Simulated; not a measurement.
Wanted: the native input for a run.

```yaml
Task: single point
Functional: HSE06 form with a typed share of exact exchange
Potentials_or_basis: built-in PAW
Cutoff: "420 eV (not typed: the program's choice for these potentials)"
k_mesh: 4 × 4 × 4
Occupations: fermi-dirac, width 0.05 eV
Spin: no spin polarisation
Screening_1/Å: 0.2
Share_of_exact_exchange: 0.3
```

Crystal: AlCl.

```xyz
2
Lattice="0.0000 2.8486 2.8486 2.8486 0.0000 2.8486 2.8486 2.8486 0.0000" Properties=species:S:1:pos:R:3 pbc="T T T"
Al    2.8486    2.8486    2.8486
Cl    0.0000    0.0000    0.0000
```

The cell was built by a generator and needn't be a form met in nature.

The input as run:

input.yaml

```yaml
crystal:
  lattice:
    - [0.0, 2.84863476, 2.84863476]
    - [2.84863476, 0.0, 2.84863476]
    - [2.84863476, 2.84863476, 0.0]
  atoms:
    - { symbol: Al, position: [0.5, 0.5, 0.5] }
    - { symbol: Cl, position: [0.0, 0.0, 0.0] }
hamiltonian:
  xc: { exchange: pbe, correlation: pbe, exx: { coeff: 0.3, omega: 0.2 } }
  pseudopotentials: { kind: paw }
kpoints:
  mp_grid: { grid: [4, 4, 4] }
scf:
  occupations: { method: fermi_dirac, width: 0.05 }
output:
  forces: true
  stress: true
  eigenvalues: true
```

Potentials or basis: built-in PAW.

Launch:

```console
$ dft run input.yaml --threads 2 --pin off --max-ram 5632MiB --backend cpu --events-out ev --progress --plain --runs-dir out
```

Results of the run:

| Property | Result |
| --- | --- |
| Pressure | 5.4 GPa |

Caveat: the k mesh is coarse (spacing up to 0.48 Å⁻¹), so the values aren't converged, least of all with exact exchange; the PAW data sets come from PBE, with cores solved anew for the run's functional, which leaves a small shift of forces and pressure; the thresholds are loose for stress.

It took 2.4 s on 2 threads of AMD EPYC 9R45 96-Core Processor (Zen 5), with other jobs on the host, peak memory 0.55 GiB.
